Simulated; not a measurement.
**FeF2, rutile type, relaxed**

Aim: in FeF2, rutile type, a structure type of another compound, with these elements put in, relax cell and atoms at 5 GPa, then read levels, charges and fields where it ends.

Computed, not measured: unnamed code, DFT, PBE, with U_eff = 6.25 eV on Fe d, collinear spin, plane waves, PAW.

### Step 1. Geometry

Symmetry: P4_2/mnm, No. 136, tetragonal system. The conventional cell has a = 4.845 Å, b = 4.845 Å, c = 3.185 Å, α = 90.00°, β = 90.00°, γ = 90.00°. Fe (site symmetry mmm) has 6 F at 2.08 Å as nearest neighbours. Around F (site symmetry m2m) lie 3 Fe at 2.08 Å.

Coordinates:

```
Fe F
1.0
     4.84514    0.00000    0.00000
     0.00000    4.84514    0.00000
     0.00000    0.00000    3.18496
Fe F
2 4
Direct
  0.00000 0.00000 0.00000
  0.50000 0.50000 0.50000
  0.30400 0.30400 0.00000
  0.69600 0.69600 0.00000
  0.80400 0.19600 0.50000
  0.19600 0.80400 0.50000
```

It starts from an earlier solution of the starting cell (checkpoint.read).

### Step 2. The relaxation

File input.yaml:

```yaml
crystal:
  lattice:
    - [4.84513667, 0.0, 0.0]
    - [0.0, 4.84513667, 0.0]
    - [0.0, 0.0, 3.18495871]
  atoms:
    - { symbol: Fe, position: [0.0, 0.0, 0.0], spin: 4.0 }
    - { symbol: Fe, position: [0.5, 0.5, 0.5], spin: -4.0 }
    - { symbol: F, position: [0.304, 0.304, 0.0] }
    - { symbol: F, position: [0.696, 0.696, 0.0] }
    - { symbol: F, position: [0.804, 0.196, 0.5] }
    - { symbol: F, position: [0.196, 0.804, 0.5] }
kpoints:
  mp_grid: { grid: [5, 5, 7], shift: [0, 0, 0] }
magnetization:
  spin_polarized: true
scf:
  occupations: { method: fermi_dirac }
  lower_state_search: "off"
hamiltonian:
  pseudopotentials: { kind: paw }
  xc: pbe
  hubbard:
    projectors: all-electron-ortho-atomic
    sites: [{ species: Fe, l: d, u_eff: 6.25 }]
basis:
  ecutwfc: 420
  fft_grid_basis: typed
relax:
  max_steps: 40
  cell: { p_target: 5.0 }
output:
  forces: true
  stress: true
  eigenvalues: true
  bader: true
  populations: true
  elf: true
  write_potential: true
  volumetric_format: npy
  dos:
    e_range: [-12, 8]
    de: 0.05
    projected: { site_lists: { F: [F], Fe: [Fe] } }
checkpoint:
  read: saved_state
```

On the command line:

```console
$ dft run input.yaml --threads 2 --pin off --max-ram 4096MiB --backend cpu --events-out ev --progress --plain --runs-dir out
```

Before running it: what results should come out? Wanted: moves; largest move; cell; volume; pressure at the end; gap; least direct gap; Bader charges; net moment.

As calculated:

| quantity | value |
| --- | --- |
| moves | 4 |
| largest move | 0.02 Å (F) |
| space group (0.01 Å), before / after | P4_2/mnm / P4_2/mnm |
| cell | a = 4.743 Å, b = 4.743 Å, c = 3.311 Å, α = 90.00°, β = 90.00°, γ = 90.00° |
| volume | 12.41 Å³/atom (-0.4 %) |
| pressure at the end | 5.00 GPa |
| gap (mesh) | 4.25 eV, indirect |
| least direct gap | 4.33 eV |
| Bader charges | Fe +1.59, F -0.80 e |
| net moment | 0.00 μB per cell |
| largest moment | 3.76 μB on Fe (Bader basin) |

In words: The volume shrank by 0.4 %, and the largest move of an atom is 0.02 Å apart from the change of the cell. The run held to 8 symmetry operations, so a lower structure without them is not ruled out. There is a gap of 4.25 eV, with the least direct gap at 4.33 eV; within 0.7 eV of the edges the states project mainly on Fe d (73 %) and F p (25 %) below and Fe s (74 %) and F s (17 %) above. Fe loses most charge (+1.59 e on average) and F gains most (-0.80 e). The moments, up to 3.76 μB on Fe, are compensated: the net moment is 0.00 μB per cell against 7.78 μB of absolute spin density.

Caveats: one start, so the state may not be the lowest; gaps of Fe, Co and Ni magnets can come out low on these datasets.

Run time: the run behind this (6 atoms in its input) took 2.3 min on 2 threads of Arm Neoverse N1, with a peak memory of 0.59 GiB. The host was shared, and the program was a development build.
